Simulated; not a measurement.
**Computed properties of In₄As₃N (ordering on zincblende)**

All numbers come from an electronic-structure code. These are computed values for a non-magnetic cell that may be hypothetical; none is a measurement.

An ordered 8-atom cell of In₄As₃N on the zincblende lattice (P-4m2), relaxed with r2SCAN. It is tetragonal, P-4m2 (No. 115); a = 4.136 Å, c = 11.525 Å in the conventional setting, 24.65 Å³ an atom. Around N lie 4 In at 2.30 Å; around In lie 2 N at 2.30 Å and 2 As at 2.61 Å; around As lie 4 In at 2.60–2.61 Å; around In lie 4 As at 2.60–2.61 Å; around As lie 4 In at 2.61 Å.

Relaxed lattice by functional, symmetry kept:

| functional | k mesh | a (Å) | c (Å) | volume (Å³/atom) |
| --- | --- | --- | --- | --- |
| PBE | 6×6×2 | 4.182 | 11.692 | 25.56 |
| r2SCAN | 6×6×2 | 4.136 | 11.525 | 24.65 |

On this one geometry the levels give:
```
  level  k mesh             gap (eV)    kind       edges  least direct gap (eV)
    PBE   6×6×2  none (overlap 0.01)       –           –                      –
PBE+SOC   6×6×2                 0.06  direct  Γ–Z (0.20)                   0.06
 r2SCAN   6×6×2                    0       –           –                      –
```
All runs use a smearing of 0.02 eV.
Wave cutoffs: 420 eV, 500 eV (r2SCAN).
Points off the special ones are mesh points or PBE's searched band edges, reused at the other levels.

r2SCAN gives a gap of zero: filled and empty bands touch at Γ. With PBE+SOC the gap is 0.06 eV and direct, at Γ–Z (0.20 of the way from Γ). (This is within a few times the smearing of 0.02 eV, so the filling near the edges can be smeared.) With so small a gap spin-orbit coupling can invert the bands, which the size of the gap doesn't show: the edges may have crossed and parted again.

The levels disagree on the kind of gap: direct with PBE+SOC; zero gap with r2SCAN; no gap with PBE.

Only the levels marked +SOC include spin-orbit coupling.

Gaps or overlaps of about a tenth of an eV are at the limit of these meshes: between the points read a gap can be smaller or closed.

Time and hardware: 5 timed runs behind this (inputs of 8 atoms) needed 18 to 81 s of wall time each (median 53 s), on 4 threads of Arm Neoverse V2. For example: r2SCAN single point, 18 s; PBE band structure, 25 s; r2SCAN relaxation, 53 s; PBE relaxation, 55 s. Launch command: `dft run input.yaml --threads 4 --pin off --max-ram 6451MiB --backend cpu --events-out ev --progress --plain --runs-dir out`. This isn't a like-for-like benchmark. The hosts were shared, and the program was a development build.
